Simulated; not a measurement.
# LuAsO4 (zircon): other levels of theory at one geometry

The task here is to estimate one member of a computed series from the others.

Method: DFT at several levels, plane waves, PAW.

1 further run of the same task is left out (it didn't finish).

## The structure to begin with

It takes space group I4_1/amd (No. 141, tetragonal). Conventional cell: a = 7.050 Å, b = 7.050 Å, c = 6.290 Å, α = 90.00°, β = 90.00°, γ = 90.00°. As (site symmetry -4m2) has 4 O at 1.71 Å as nearest neighbours. Lu (site symmetry -4m2) has 8 O at 2.28 to 2.39 Å as nearest neighbours. O (site symmetry m) is surrounded by 1 As at 1.71 Å and 2 Lu at 2.28 to 2.39 Å.

Coordinates:

```cif
data_structure
_symmetry_space_group_name_H-M 'P 1'
_symmetry_Int_Tables_number 1
_cell_length_a 5.8939
_cell_length_b 5.8939
_cell_length_c 5.8939
_cell_angle_alpha 106.541
_cell_angle_beta 106.541
_cell_angle_gamma 115.505
_cell_volume 156.29
loop_
_atom_site_label
_atom_site_type_symbol
_atom_site_fract_x
_atom_site_fract_y
_atom_site_fract_z
_atom_site_occupancy
As1 As 0.50000 0.50000 0.00000 1
As2 As 0.25000 0.75000 0.50000 1
Lu1 Lu 0.75000 0.25000 0.50000 1
Lu2 Lu 0.00000 0.00000 0.00000 1
O1 O 0.13848 0.32070 0.81778 1
O2 O 0.61152 0.92930 0.68222 1
O3 O 0.24708 0.92930 0.31778 1
O4 O 0.50292 0.32070 0.18222 1
O5 O 0.67930 0.86152 0.18222 1
O6 O 0.07070 0.75292 0.68222 1
O7 O 0.07070 0.38848 0.31778 1
O8 O 0.67930 0.49708 0.81778 1
```

An earlier run at PBE left this cell at 13.024 Å³/atom and 0.02 GPa (6×6×6 mesh), gap on the mesh 3.67 eV.

Levels to run: PBE+SOC; r²SCAN; PBEsol; LDA. Hardware: 4 threads of Intel Xeon Gold 6455B (Sapphire Rapids), shared host.

Set-up of the first run:

input.yaml reads:

```yaml
crystal:
  lattice:
    - [-3.5247606366, 3.5247606366, 3.1448378908]
    - [3.5247606366, -3.5247606366, 3.1448378908]
    - [3.5247606366, 3.5247606366, -3.1448378908]
  atoms:
    - { symbol: As, position: [0.5, 0.5, 0.0] }
    - { symbol: As, position: [0.25, 0.75, 0.5] }
    - { symbol: Lu, position: [0.75, 0.25, 0.5] }
    - { symbol: Lu, position: [0.0, 0.0, 0.0] }
    - { symbol: O, position: [0.1384754581, 0.3206963743, 0.8177790838] }
    - { symbol: O, position: [0.6115245419, 0.9293036257, 0.6822209162] }
    - { symbol: O, position: [0.2470827095, 0.9293036257, 0.3177790838] }
    - { symbol: O, position: [0.5029172905, 0.3206963743, 0.1822209162] }
    - { symbol: O, position: [0.6793036257, 0.8615245419, 0.1822209162] }
    - { symbol: O, position: [0.0706963743, 0.7529172905, 0.6822209162] }
    - { symbol: O, position: [0.0706963743, 0.3884754581, 0.3177790838] }
    - { symbol: O, position: [0.6793036257, 0.4970827095, 0.8177790838] }
basis:
  ecutwfc: 420
  ecutrho_ratio: 4
kpoints:
  mp_grid: { grid: [6, 6, 6] }
hamiltonian:
  xc: pbe
scf:
  occupations: { method: gaussian, width: 0.05 }
output:
  forces: true
  stress: true
  eigenvalues: true
  populations: true
  hubbard: { sites: [{ species: Lu, l: f }] }
  dos: { projected: true, de: 0.02 }
  write_density: true
  write_potential: true
  elf: true
  volumetric_format: npy
magnetization:
  noncollinear: true
  spin_orbit: true
```

On the command line:

```sh
dft run input.yaml --threads 4 --pin off --max-ram 8192MiB --backend cpu --events-out ev --progress --plain --runs-dir out
```

Among the steps run: PBE+SOC; r²SCAN; PBEsol; LDA.

One of the session's tables, all rows but one given; the rest of the session is left out.

| level | gap on the mesh (eV) | pressure (GPa) |
| --- | --- | --- |
| PBE | 3.67 | 0.0 |
| LDA | 3.49 | -10.4 |
| PBEsol | 3.57 | -5.3 |
| PBE+SOC | 3.67 | -0.1 |
| r²SCAN | ? | ? |

**Question.** Estimate the row for r²SCAN.

**Answer.** gap on the mesh (eV): 4.32; pressure (GPa): -6.1. In the column «gap on the mesh (eV)» it is the highest.

The pressure runs from -10.4 GPa (LDA) to 0.0 GPa (PBE); a negative pressure means that level wants a smaller cell, a positive one a larger cell. The gap is widest with r²SCAN (4.32 eV) and narrowest with LDA (3.49 eV). Total energies of different levels have different zeros and can't be compared.

Wall times with 12 atoms in the input: PBEsol single point, 5.4 s; LDA single point, 5.6 s; r2SCAN single point, 12 s; PBE single point, 22 s; PBE single point with spin-orbit coupling, 50 s. They ran on 4 threads of Intel Xeon Gold 6455B (Sapphire Rapids). Each time covers all that its run computed. The machines were shared, so the times are rough. The program was a development build.
